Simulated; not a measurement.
Ca4Dy under compression: one row to predict

It was reached by relaxing an invented guess, and it needn't be the stable form of this composition.

All numbers below come from an electronic-structure code, DFT PBE, scalar-relativistic, plane waves, PAW, and for the lanthanide a 4f-in-core norm-conserving potential. Cutoff 630 eV, Γ-centred 8×8×4 mesh (5-atom cell), Gaussian smearing of 0.10 eV, no spin polarisation.

```xyz
5
Lattice="4.7106 0.0000 0.0000 0.0000 4.7106 0.0000 0.0000 0.0000 9.1916" Properties=species:S:1:pos:R:3 pbc="T T T"
Ca    0.0000    2.3553    4.5958
Ca    2.3553    0.0000    4.5958
Ca    0.0000    0.0000    1.7336
Ca    0.0000    0.0000    7.4580
Dy    2.3553    2.3553    0.0000
```

The cell was set to several volumes, with shape and atoms relaxed at each where symmetry leaves them free. Pressure is positive in compression, and energies count from the lowest row. No row has a gap on its mesh.

```csv
row,V (Å³/atom),P (GPa),ΔE (meV/atom)
1,35.897,2.70,37.3
2,37.121,1.89,20.1
3,38.344,?,?
4,39.568,0.58,2.1
5,40.792,0.04,0.0
6,42.016,-0.44,1.8
7,43.239,-0.85,6.9
8,44.871,-1.33,18.3
```

Question: Find B = −V·ΔP/ΔV from rows 4 and 6 and from rows 1 and 2, and from the two its slope B′ and its value B0 at zero pressure.

Answer: Rows 4 and 6 give −(39.568 + 42.016)/2 × (-0.44 − (0.58))/(42.016 − 39.568) = 17.0 GPa at a mean pressure of 0.07 GPa. Rows 1 and 2 give −(35.897 + 37.121)/2 × (1.89 − (2.70))/(37.121 − 35.897) = 24.2 GPa at a mean pressure of 2.29 GPa. So B′ = (24.2 − 17.0)/(2.29 − (0.07)) = 3.24 and B0 = 17.0 − 3.24 × (0.07) = 16.8 GPa. A third-order Birch–Murnaghan fit to all the energies gives B0 = 16.7 GPa and B′ = 3.4.

Question: Estimate the pressure and energy of row 3.

Answer: From row 5, V0 = 40.792 × (1 + (0.04)/16.8) = 40.889 Å³/atom. Murnaghan's form P = (B0/B′)·[(V0/V)^B′ − 1] gives (16.8/3.24) × [(40.889/38.344)^3.24 − 1] = 1.20 GPa; the computed pressure is 1.20 GPa, so the estimate is off by 0.00 GPa. The work of compression from row 4, with the mean of the two pressures, gives ΔE = 2.1 + (1.20 + 0.58)/2 × (39.568 − 38.344)/160.2 × 1000 = 8.9 meV/atom (1 eV/Å³ = 160.2 GPa); the computed value is 8.6 meV/atom.

All volumes keep the k mesh of the relaxed cell. A structure relaxed within its symmetry needn't be a true minimum.

The lanthanide is trivalent by construction, without f bands, f moments or other valences.

Timing: 9 of the runs behind this (inputs of 5 atoms; 1 unconverged or failed) lasted 3 to 5 min of wall time each (median 3.7 min), on one thread of Arm Neoverse N1. Among them: PBE cell relaxation, 3.7 min; PBE fixed-volume relaxation (7 runs), 3 to 5 min each. Launch command: `dft run input.yaml --threads 1 --pin off --max-ram 2816MiB --backend cpu --events-out ev --progress --plain --runs-dir out`. The times give a sense of scale, and aren't a controlled comparison. The hosts were shared, so the times are rough. The program was a development build.
